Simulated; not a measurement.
Computed with DFT PBE, scalar-relativistic, plane waves, PAW. Cutoff 420 eV, Γ-centred meshes of about 0.25 Å⁻¹ or finer for metals and 0.3 Å⁻¹ for insulators (2π included), Gaussian smearing. No spin polarisation.

All energies are static (0 K, no zero-point motion).

Compare these two cells of Zr4Ge3Ir, each relaxed at this level.

A.

Space group Pm (No. 6). a = 5.437 Å, b = 3.945 Å, c = 7.174 Å, α = 90.00°, β = 90.34°, γ = 90.00°
```tsv
atom	site	symmetry	x	y	z
Zr	1b	m	0.8679	0.5000	0.8321
Zr	1a	m	0.1181	0.0000	0.1730
Zr	1a	m	0.3739	0.0000	0.6812
Zr	1b	m	0.6330	0.5000	0.3111
Ge	1b	m	0.1561	0.5000	0.4525
Ge	1a	m	0.8501	0.0000	0.5496
Ge	1b	m	0.3530	0.5000	0.9573
Ir	1a	m	0.6479	0.0000	0.0431
```

B.

Space group I4/mcm (No. 140). a = 6.606 Å, b = 6.606 Å, c = 13.663 Å, α = 90.00°, β = 90.00°, γ = 90.00°
| atom | site | symmetry | x | y | z |
| --- | --- | --- | --- | --- | --- |
| Zr | 16l | ..m | 0.6608 | 0.1608 | 0.3461 |
| Ge | 8h | m.2m | 0.3582 | 0.8582 | 0.0000 |
| Ge | 4a | 422 | 0.5000 | 0.5000 | 0.2500 |
| Ir | 4c | 4/m.. | 0.0000 | 0.0000 | 0.0000 |

Question: Which is lower in energy, and by how much?

Answer: They are level within the accuracy (2 meV/atom apart, with A the lower in these runs). A has space group Pm (No. 6), 19.2 Å³/atom and no gap on its mesh; B has space group I4/mcm (No. 140), 18.6 Å³/atom and no gap. Counting Ge atoms around Ir and Zr (those within 1.25 times the shortest such distance or 1.15 times the sum of covalent radii, 1.27 where that leaves under three; a plus sign parts nearer from farther groups; a slash parts the counts of unlike sites), A has Zr 4+1/5/6, Ir 2 and B has Zr 5, Ir 4. In A, Zr on its first site has 2 Ir at 2.76 Å, 4 Ge at 2.78–2.95 Å and 1 Ge at 3.15 Å; Ge on its first site is surrounded by 2 Ge at 2.68 Å, 5 Zr at 2.79–2.82 Å and 2 Zr at 3.01–3.15 Å; Ir has 2 Ge at 2.61 Å, 5 Zr at 2.72–2.76 Å and 2 Zr at 2.99–3.03 Å; 5 more sites not described. In B, around Zr lie 5 Ge at 2.80–2.90 Å, 2 Zr at 3.00–3.11 Å, 2 Ir at 3.25 Å and 6 Zr at 3.38–3.51 Å; Ge on a site of symmetry m2m is surrounded by 2 Ir at 2.54 Å, 1 Ge at 2.65 Å and 6 Zr at 2.80–2.90 Å; Ir is surrounded by 4 Ge at 2.54 Å, 8 Zr at 3.25 Å and 2 Ge at 3.42 Å; 1 more site not described. Both come from trial cells of a structure search.

The k mesh leaves some 4 meV/atom of noise in the energy of each metallic cell. These runs have no spin–orbit coupling, which can matter for Ir. Trial moments fell under 0.15 μB along the way in Pm and I4/mcm; another start might hold them. With atoms moved at random, A came back. B had no clear such test and can be a saddle point.

Wall times, where recorded: PBE single point (2 runs, 8 to 16 atoms), 30 to 38 s each on one thread; PBE cell relaxation (2 runs, 8 to 16 atoms), 2 to 4.8 min each on one thread; PBE phonon run, 8.5 min on 3 threads. They ran on AMD EPYC 9R45 (Zen 5). Launch command of the longest: `dft run input.yaml --threads 3 --pin off --max-ram 7680MiB --backend cpu --events-out ev --progress --plain --runs-dir out`. Each time covers all that its run computed. The hosts were shared, and the program was a development build.
